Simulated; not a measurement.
Theory: DFT PBE, scalar-relativistic, plane waves, PAW. All cells share a 420 eV cutoff and Γ-centred k meshes spaced at most about 0.3 Å⁻¹ (about 0.25 or finer for metals, 2π included). No spin polarisation.

Each guess is relaxed in cell and atoms at zero pressure, on a coarse mesh first where it starts far from rest and then on a converged one. The steps can't lower the symmetry of the start, but it can rise. Energies are static (0 K, no zero-point motion).

Two unrelaxed guesses for Al2Cl2F:

Guess 1.

```xyz
5
Lattice="-2.0973 2.0973 6.0300 2.0973 -2.0973 6.0300 2.0973 2.0973 -6.0300" Properties=species:S:1:pos:R:3 pbc="T T T"
Al    0.0000    2.0973    3.0150
Al    2.0973    0.0000    3.0150
Cl    0.0000    0.0000    7.3190
Cl    0.0000    0.0000    4.7410
F     0.0000    0.0000    0.0000
```

Guess 2.

```xyz
5
Lattice="2.3179 1.3382 5.1719 -2.3179 1.3382 5.1719 0.0000 -2.6765 5.1719" Properties=species:S:1:pos:R:3 pbc="T T T"
Al    0.0000    0.0000   13.9778
Al    0.0000    0.0000    1.5379
Cl    0.0000    0.0000    5.5973
Cl    0.0000    0.0000    9.9184
F     0.0000    0.0000    0.0000
```

Question: Which guess leads to the lower structure, and by how much?

Answer: Guess 2 ends lower, by 0.59 eV/atom. Guess 1: I4/mmm at 21.2 Å³/atom → I4/mmm at 23.5 Å³/atom; Guess 2: R-3m at 19.3 Å³/atom → R-3m at 19.4 Å³/atom. Counting Cl or F atoms around Al (for each partner element, those within 1.25 times its shortest distance or 1.15 times the sum of covalent radii, where it is the nearest in units of that sum or under 1.3), the end of guess 1 and the end of guess 2 both have Al 4. End of guess 1. Conventional cell: a = 5.064 Å, c = 9.171 Å. Al has 4 Cl at 2.62 Å and 4 F at 3.42 Å; around Cl lie 4 Al at 2.62 Å, 1 F at 2.97 Å and 1 Cl at 3.22 Å; F is surrounded by 2 Cl at 2.97 Å and 8 Al at 3.42 Å (long contacts). End of guess 2. Conventional cell: a = 4.394 Å, c = 17.426 Å. Al has 1 F at 1.87 Å and 3 Cl at 2.61 Å; around Cl lie 3 Al at 2.61 Å and 3 F at 2.82 Å; F is surrounded by 2 Al at 1.87 Å and 6 Cl at 2.82 Å.

Ends held by symmetry can be saddle points. Weakly bound directions are ill-defined at this level, which has no dispersion term (R-3m, I4/mmm), and this can change margins and order among such cells. In R-3m, I4/mmm an odd number of electrons in the primitive cell allows no gap without spin; a larger cell or a magnetic state could open one. A magnetic state wasn't ruled out in cells without spin, among them R-3m, I4/mmm.
